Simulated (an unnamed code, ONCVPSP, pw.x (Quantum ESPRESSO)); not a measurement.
# B (Z = 5): does the ONCV potential hold in the solid?

* Element: boron (B)
* Generator: ONCVPSP 4.0.1.1 (patched build)
* Type: optimised norm-conserving Vanderbilt (ONCV)
* Functional: PBEsol
* Relativity: scalar-relativistic
* Frozen core: [He]
* Valence charge: 3
* Reference configuration: 2s2 2p1
* Partial waves: 2s: rc 1.60 bohr, ncon 4, nbas 7, qcut 4.2 1/bohr, 2 projectors, debl 3.8 Ha; 2p: rc 1.90 bohr, ncon 4, nbas 8, qcut 4.5 1/bohr, 2 projectors, debl 2.7 Ha; d scattering state at 0.13 Ha: rc 1.45 bohr, ncon 3, nbas 7, qcut 7.2 1/bohr, 2 projectors, debl 4 Ha
* Local potential: polynomial inside 1.20 bohr (lpopt 5, dvloc0 0 Ha)
* Core correction: Teter function, fcfact 5, rcfact 1.3

Atomic tests: cutoffs needed: 9.9 Ha and 46 Ha (the cutoffs (Ha) at which the residual kinetic energy of the hardest occupied pseudo-wave falls to 1 and 0.1 mHa per electron) The cutoffs count occupied waves only; projector 2 of the p channel, the hardest unoccupied one, needs 49 Ha at the loose tolerance.; ghost test: no bound ghost flagged; no localised positive-energy state flagged; largest excitation error: +99 meV (all-electron minus pseudo) for 2s1 2p0, out of 4 test configurations.

Crystal test: diamond B in pw.x 7.5, no spin, 11³ k-points, Fermi–Dirac smearing 0.01 Ry, cutoffs 105/420 Ry. The reference is all-electron LAPW (unnamed code) with the same functional, mesh and smearing; V0 and B0 come from Birch–Murnaghan fits to the pressures at five volumes. Errors are pseudo minus all-electron; Δ is the rms difference of the E(V) curves that follow from these fits, minima aligned, over ±6 % about the mean V0. Mesh and smearing are coarse, so the numbers serve the comparison and aren't converged zero-temperature values; the lattice is a test structure that the element need not adopt.

All-electron: a0 = 4.033 Å (V0 = 8.20 Å³/atom), B0 = 182.1 GPa.

Q: How far does the potential miss the all-electron equation of state?

A: mean pressure error (GPa): -4.80; a0 (Å): 3.997; a0 error (%): -0.90; B0 error (%): +1.7; Δ (meV/atom): 8.8. The largest radius (1.90 bohr) exceeds half the bond length (1.65 bohr), so the spheres overlap, which is one possible source of error among others. This is a poor potential for the solid.

```
V (Å³/atom)  P all-electron (GPa)  P pseudo (GPa)
      7.786                 10.30            4.78
      7.991                  4.90           -0.24
      8.196                  0.07           -4.70
      8.401                 -4.24           -8.68
      8.606                 -8.09          -12.22
```

Q: At the middle volume, how do free energy and pressure move when the wave cutoff is lowered (ecutrho kept at four times it)?

A:

```tsv
cutoff (Ry)	shift of F (meV/atom)	shift of P (GPa)
47	+26.0	+0.67
63	+17.3	+0.04
84	+8.0	-0.02
```

The run at the middle volume (56 k-points, 7 iterations) took about 15 s on one core of a shared host (Intel(R) Xeon(R) Platinum 8259CL CPU @ 2.50GHz, 96 threads, 755 GiB, load 21).
